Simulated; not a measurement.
# One cell of Cs₂NaYBr₆ at two levels

```yaml
crystal:
  lattice:
    - [0.00000, 5.56780, 5.56780]
    - [5.56780, 0.00000, 5.56780]
    - [5.56780, 5.56780, 0.00000]
  atoms:
    - { symbol: Cs, position: [0.25000, 0.25000, 0.25000] }
    - { symbol: Cs, position: [0.75000, 0.75000, 0.75000] }
    - { symbol: Y, position: [0.00000, 0.00000, 0.00000] }
    - { symbol: Br, position: [0.75610, 0.24390, 0.24390] }
    - { symbol: Br, position: [0.24390, 0.75610, 0.24390] }
    - { symbol: Br, position: [0.24390, 0.75610, 0.75610] }
    - { symbol: Br, position: [0.75610, 0.24390, 0.75610] }
    - { symbol: Br, position: [0.24390, 0.24390, 0.75610] }
    - { symbol: Br, position: [0.75610, 0.75610, 0.24390] }
    - { symbol: Na, position: [0.50000, 0.50000, 0.50000] }
```

First run. All energies were calculated with an electronic-structure code (PBE; 420 eV; 4×4×4 Γ-centred mesh; fermi-dirac occupations of width 0.100 eV). Spin: none.

Second run. Method: HSE06, PAW datasets, plane waves to 420 eV, 4×4×4 Γ-centred mesh, fermi-dirac occupations of width 0.100 eV. Spin: none. Both are single points on the same atoms.

Question: What does the second level change?

Answer: The two runs give:

```csv
quantity,PBE,HSE06
gap over mesh and path (eV),4.31,5.56
pressure (GPa),2.4,2.0
formation energy (eV/atom),-1.839,-2.022
largest force (eV/Å),0.41,0.36
Bader charge of Cs (e),+0.86,+0.87
Bader charge of Y (e),+1.98,+2.08
Bader charge of Br (e),-0.76,-0.78
Bader charge of Na (e),+0.85,+0.87
```

The gap opens by 1.25 eV, as exact exchange removes part of the self-interaction that lifts the filled states. The second level makes the bonding more ionic: Y goes from +1.98 to +2.08 e.

Origin of the cell: a known structure type with other elements put in, at an estimated volume. An invented cell need not be a known compound.

Caveats: second run, the SCF threshold is loose for a stress; second run, the exchange threshold is loose for a stress; the cell is not relaxed; formation energies are at zero smearing against the elements' usual phases under the same functional, gases as free molecules; pressure is positive in compression.

Time and hardware: of two timed runs behind this (inputs of 10 atoms), the shorter took 79 s of wall time and the longer 13 min, on 1 to 2 threads of Arm Neoverse V1 (where recorded). Launch command of the longer: `dft run input.yaml --threads 2 --pin off --max-ram 5120MiB --backend cpu --events-out ev --progress --plain --runs-dir out`. Some hosts were shared, so the times are rough. The program was a development build.
